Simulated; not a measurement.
Method: PBE+U (U_eff = 4 eV on X's open shell), scalar-relativistic; collinear spin; PAW, 420 eV, Γ-centred 8×8×4 mesh, 0.05 eV Gaussian smearing; PAW files: the program's generated set soft_2.

A compound LiXO2 has these computed properties.

* Space group: R-3m (No. 166) at a tolerance of 0.01 Å
* Conventional cell: a = 3.512 Å, b = 3.512 Å, c = 15.452 Å, α = 90.00°, β = 90.00°, γ = 120.00°
* Volume: 13.76 Å³/atom
* Band gap: 3.11 eV
* Smallest direct gap: 3.11 eV (over both spins)
* Magnetic state: antiferromagnetic
* Site spin moments: X 6.40, -6.40 μB
* Spin moment of the cell: 0.00 μB
* Bader charges: Li 0.90; X 1.92; O -1.41 e
* f electrons (orthogonalised atomic orbitals): X 7.13

Sites: Li on 3b, X on 3a, O on 6c.

Task: Which element is X?
A. Pa
B. Ra
C. Cm
D. Th

Result: C. X is Cm, so the compound is LiCmO2.

This is a trial structure made by placing the elements on a prototype's sites, so it needn't be the stable form.

These numbers lack spin–orbit coupling. The run wasn't fully tested for a lower electronic state. Site moments are of spin, integrated over atomic spheres.

Cost: the run behind this (8 atoms in its input, 2 SCF iterations) took 5.4 min (wall time) on 2 threads of Arm Neoverse N1. Command: `dft run input.yaml --threads 2 --pin off --max-ram 3072MiB --backend cpu --events-out ev --progress --plain --runs-dir out`. The host was shared, so the time is rough. The program was a development build.
